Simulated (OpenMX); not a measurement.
## YN in OpenMX: the effect of dispersion

Crystal: YN.

```
CELL_PARAMETERS angstrom
3.35489 0.00000 0.00000
-1.67744 2.90542 0.00000
0.00000 0.00000 3.05272
ATOMIC_POSITIONS crystal
Y 0.66667 0.33333 0.00000
N 0.33333 0.66667 0.50000
```

The cell was built by a generator and needn't be a form met in nature.

Alike in all runs:

- Program: OpenMX 3.8.5
- Task: single point
- Functional: PBE
- Potentials or basis: OpenMX 2013 PBE set, Y8.0-s3p2d2, N6.0-s2p2d1, grid cutoff 400 Ry
- k mesh: 7 × 7 × 7
- Occupations: fermi-dirac, width 0.05 eV
- Spin: no spin polarisation

```csv
dispersion,pressure (GPa)
none,?
D3,-0.8
D3(BJ),-1.8
D4,-1.7
```

Problem. What does the run with dispersion none give?

Solution. Pressure 1.7 GPa.

Caveats: the basis of atomic orbitals isn't converged, which shifts pressures, moduli and gaps.

Run times: 4 timed runs behind this (inputs of 2 atoms) took 1.7 min of wall time each, on one thread of Arm Neoverse V1. The hosts were shared, so the times are rough.
